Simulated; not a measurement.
**BP with Be replacing B — gradients around a point defect**

Defect: Be replacing B, cell charge -1, 54 atoms; a supercell of BP (zinc blende type, F-43m) built from a COD entry, with the ions relaxed around the defect (PBE).

```cif
data_structure
_symmetry_space_group_name_H-M 'P 1'
_symmetry_Int_Tables_number 1
_cell_length_a 9.6266
_cell_length_b 9.6266
_cell_length_c 9.6266
_cell_angle_alpha 60.000
_cell_angle_beta 60.000
_cell_angle_gamma 60.000
_cell_volume 630.81
loop_
_atom_site_label
_atom_site_type_symbol
_atom_site_fract_x
_atom_site_fract_y
_atom_site_fract_z
_atom_site_occupancy
Be1 Be 0.00000 0.00000 0.00000 1
B2 B 0.00090 0.00090 0.33368 1
B3 B 0.00090 0.00090 0.66453 1
B4 B 0.00090 0.33368 0.00090 1
B5 B 0.00037 0.33321 0.33321 1
B6 B 0.00090 0.33368 0.66453 1
B7 B 0.00090 0.66453 0.00090 1
B8 B 0.00090 0.66453 0.33368 1
B9 B 0.00063 0.66646 0.66646 1
B10 B 0.33368 0.00090 0.00090 1
B11 B 0.33321 0.00037 0.33321 1
B12 B 0.33368 0.00090 0.66453 1
B13 B 0.33321 0.33321 0.00037 1
B14 B 0.33321 0.33321 0.33321 1
B15 B 0.33325 0.33325 0.66675 1
B16 B 0.33368 0.66453 0.00090 1
B17 B 0.33325 0.66675 0.33325 1
B18 B 0.33325 0.66675 0.66675 1
B19 B 0.66453 0.00090 0.00090 1
B20 B 0.66453 0.00090 0.33368 1
B21 B 0.66646 0.00063 0.66646 1
B22 B 0.66453 0.33368 0.00090 1
B23 B 0.66675 0.33325 0.33325 1
B24 B 0.66675 0.33325 0.66675 1
B25 B 0.66646 0.66646 0.00063 1
B26 B 0.66675 0.66675 0.33325 1
B27 B 0.66646 0.66646 0.66646 1
P28 P 0.08572 0.08572 0.08572 1
P29 P 0.08261 0.08261 0.41739 1
P30 P 0.08572 0.08572 0.74285 1
P31 P 0.08261 0.41739 0.08261 1
P32 P 0.08261 0.41739 0.41739 1
P33 P 0.08305 0.41610 0.75042 1
P34 P 0.08572 0.74285 0.08572 1
P35 P 0.08305 0.75042 0.41610 1
P36 P 0.08305 0.75042 0.75042 1
P37 P 0.41739 0.08261 0.08261 1
P38 P 0.41739 0.08261 0.41739 1
P39 P 0.41610 0.08305 0.75042 1
P40 P 0.41739 0.41739 0.08261 1
P41 P 0.41662 0.41662 0.41662 1
P42 P 0.41662 0.41662 0.75015 1
P43 P 0.41610 0.75042 0.08305 1
P44 P 0.41662 0.75015 0.41662 1
P45 P 0.41610 0.75042 0.75042 1
P46 P 0.74285 0.08572 0.08572 1
P47 P 0.75042 0.08305 0.41610 1
P48 P 0.75042 0.08305 0.75042 1
P49 P 0.75042 0.41610 0.08305 1
P50 P 0.75015 0.41662 0.41662 1
P51 P 0.75042 0.41610 0.75042 1
P52 P 0.75042 0.75042 0.08305 1
P53 P 0.75042 0.75042 0.41610 1
P54 P 0.75000 0.75000 0.75000 1
```

Atoms are numbered from 1 in the order listed; like atoms form one site, named after its first atom.

The defect sits at fractional position (0.0000, 0.0000, 0.0000).

Method: Kohn–Sham DFT, r2SCAN, plane waves and PAW, scalar-relativistic, 500 eV cutoff, Γ-centred 3×3×3 k-points, Fermi–Dirac smearing 0.01 eV, cell charge -1.

V_zz is the principal component of the electric field gradient with the largest magnitude, η = (V_xx − V_yy)/V_zz and C_Q = eQV_zz/h.

Moments used: Q(9Be) = 52.88 mb; Q(11B) = 40.59 mb. A dash for C_Q marks nuclei without such a moment.

Problem. List the sites by distance from the defect with their parameters.

Solution. The run is not spin-polarised.

```json
{"site": "Be", "atoms alike": "1", "distance (Å)": "0.00", "to the next image (Å)": "9.63", "V_zz (10²¹ V/m²)": "0.00", "η": "–", "C_Q (MHz)": "0"}
{"site": "P28", "atoms alike": "4", "distance (Å)": "2.02", "to the next image (Å)": "8.06", "V_zz (10²¹ V/m²)": "-7.00", "η": "0.00", "C_Q (MHz)": "–"}
{"site": "B2", "atoms alike": "12", "distance (Å)": "3.22", "to the next image (Å)": "6.41", "V_zz (10²¹ V/m²)": "-0.23", "η": "0.67", "C_Q (MHz)": "-0.230"}
{"site": "P33", "atoms alike": "12", "distance (Å)": "3.76", "to the next image (Å)": "6.72", "V_zz (10²¹ V/m²)": "0.29", "η": "0.43", "C_Q (MHz)": "–"}
{"site": "B15", "atoms alike": "6", "distance (Å)": "4.54", "to the next image (Å)": "7.18", "V_zz (10²¹ V/m²)": "-0.026", "η": "0.89", "C_Q (MHz)": "-0.025"}
{"site": "P29", "atoms alike": "6", "distance (Å)": "4.94", "to the next image (Å)": "4.94", "V_zz (10²¹ V/m²)": "0.92", "η": "0.98", "C_Q (MHz)": "–"}
{"site": "B5", "atoms alike": "4", "distance (Å)": "5.56", "to the next image (Å)": "5.56", "V_zz (10²¹ V/m²)": "0.037", "η": "0.00", "C_Q (MHz)": "0.036"}
{"site": "B9", "atoms alike": "4", "distance (Å)": "5.56", "to the next image (Å)": "5.56", "V_zz (10²¹ V/m²)": "0.049", "η": "0.00", "C_Q (MHz)": "0.048"}
{"site": "P41", "atoms alike": "4", "distance (Å)": "5.89", "to the next image (Å)": "5.89", "V_zz (10²¹ V/m²)": "-0.13", "η": "0.00", "C_Q (MHz)": "–"}
{"site": "P54", "atoms alike": "1", "distance (Å)": "5.90", "to the next image (Å)": "5.90", "V_zz (10²¹ V/m²)": "0.00", "η": "–", "C_Q (MHz)": "–"}
```

In the pure host every site is cubic and has no gradient, so all of these come from the defect and its images; values under about 0.05 can also be noise of the relaxation.

The impurity has 4 P at 2.02 Å.

The defect repeats with the cell of 54 atoms, so it feels its images. P29, B5, B9, P41 and P54 lie about as near to a second image as to the first, so V_zz and η there (zeros too) aren't those beside a lone defect. The relaxation keeps the site symmetry -43m of the start, so the impurity can't leave its site; a start off the site could end lower. A uniform background compensates the cell's charge. Where η is near 1 the sign of V_zz means little.

The run took 2.8 min of wall time (2.8 min of CPU time) and 2.2 GiB at its peak, on 1 thread of Arm Neoverse V1 (aarch64; 8 cores open to the job, memory cap 3.0 GiB, no GPU), a shared host with a load of 0.7 a core.
